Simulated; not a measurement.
# Structures of Ca₃O: which is lowest?

Plane-wave DFT with scalar-relativistic PAW potentials, cutoff 420 eV, Γ-centred meshes chosen by cell and gap, Gaussian smearing with energies taken to zero width. Every cell was relaxed (cell and atoms) in a run of its own, within the symmetry of its start. Functional: PBE.

Relaxed structures (starts from databases or built by putting these elements on another compound's sites):
A. Fm-3m, 4 atoms in the computed cell, a = 7.836 Å; sites (symmetry × multiplicity) Ca -43m × 8 + m-3m × 4, O m-3m × 4; start: built
B. I4/mmm, 4 atoms in the computed cell, a = 4.319 Å, c = 11.731 Å; sites (symmetry × multiplicity) Ca -4m2 × 4 + 4/mmm × 2, O 4/mmm × 2; start: built
C. P4/mmm, 4 atoms in the computed cell, a = 5.094 Å, c = 4.303 Å; sites (symmetry × multiplicity) Ca 4/mmm × 1 + mmm. × 2, O 4/mmm × 1; start: built

Question: Rank them by energy. Could pressure change the order?

Answer:
| structure | group | E − E(lowest) (meV/atom) | V (Å³/atom) | gap on mesh (eV) |
| --- | --- | --- | --- | --- |
| B | I4/mmm | 0.0 | 27.36 | 0.00 |
| C | P4/mmm | 125 | 27.91 | 0.00 |
| A | Fm-3m | 364 | 30.07 | 0.00 |

B is lowest, 125 meV/atom under C. The lowest is also the densest of these, so pressure wouldn't bring one of the others in at first order. Other structures may lie lower than all of these, and vibrations aren't counted.

Spin polarisation was left out, and a magnetic state may lie lower.

Timing: 3 timed runs behind this (PBE cell relaxation; inputs of 4 atoms) took 12 s to 2.8 min of wall time each, on one thread of Arm Neoverse V2. Launch command: `dft run input.yaml --threads 1 --pin off --max-ram 2560MiB --backend cpu --events-out ev --progress --plain --runs-dir out`. The hosts were shared with other jobs. The program was a development build.
